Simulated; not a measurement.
# ScPt (CsCl-type start) from one functional to the next

The compound was started in one structure type and brought to zero pressure at each level (plane-wave PAW code unnamed, Gaussian smearing of 0.05 eV, scalar-relativistic unless SOC, spin–orbit coupling, is named).

Whether the compound forms in this structure isn't claimed.

The cell at PBEsol (neighbours within 15 % of each site's shortest distance, so a longer bond may be listed from one end only): Symmetry: Pm-3m, No. 221, cubic system. The conventional cell has a = 3.261 Å, b = 3.261 Å, c = 3.261 Å, α = 90.00°, β = 90.00°, γ = 90.00°. Sc (site symmetry m-3m) is surrounded by 8 Pt at 2.82 Å. Around Pt (site symmetry m-3m) lie 8 Sc at 2.82 Å.

```tsv
level	cutoff (eV)	k-mesh	final group	a (Å)	V (Å³/atom)	gap (eV)	B0 (GPa)	E_f (eV/atom)
PBEsol	420	10×10×10	Pm-3m	3.261	17.34	metal	150	-1.20
PBE	420	10×10×10	Pm-3m	3.305	18.04	metal	137	-1.21
```

**Question.** What does r²SCAN (500 eV, 10×10×10 mesh) give?

**Answer.** final group Pm-3m, a (Å) 3.286, V (Å³/atom) 17.74, gap (eV) metal, B0 (GPa) 149, E_f (eV/atom) -1.32.

Volumes against PBE: PBEsol −3.9 %, r²SCAN −1.7 %. PBEsol < PBE is the usual order of volumes: a stronger gradient correction lowers the energy of inhomogeneous, expanded densities and so lengthens the bonds (here 1.3 % in length from PBEsol to PBE, a third of the change in volume). Of these two, the larger cell is the softer: stretching the PBEsol crystal to the PBE volume along its own (Murnaghan) curve would take its modulus to B0 (V0/V)^B0′ = 150 × (17.34/18.04)^4.2 = 127 GPa, against 137 GPa found, so volume alone would soften it more than is found. The formation energy spans 0.12 eV/atom over the functionals (r²SCAN lowest, PBEsol highest); the spread holds the functional's effect on the elements as well as on the compound.

The heavy elements are treated without spin–orbit coupling. The PAW datasets were made for PBE. E_f is the formation energy from the elements run alike, at 0 K, without zero-point energy; it is good to about 0.01 eV/atom as a calculation.

All runs used the PAW datasets of the set soft_2.

Wall times with 2 atoms in the input, where recorded: PBE single point (8 runs), 0.81 to 7.2 s each on 2 threads of Arm Neoverse V2; PBEsol single point (5 runs), 1.2 to 3 s each on 4 threads (processor not recorded); r2SCAN single point (6 runs), 2.1 to 11 s each on 2 threads of Arm Neoverse V2. Launch command of the longest: `dft run input.yaml --threads 2 --pin off --max-ram 2662MiB --backend cpu --events-out ev --progress --plain --runs-dir out`. Each time covers all that its run computed. Some hosts were shared, so the times are rough. The program was a development build.
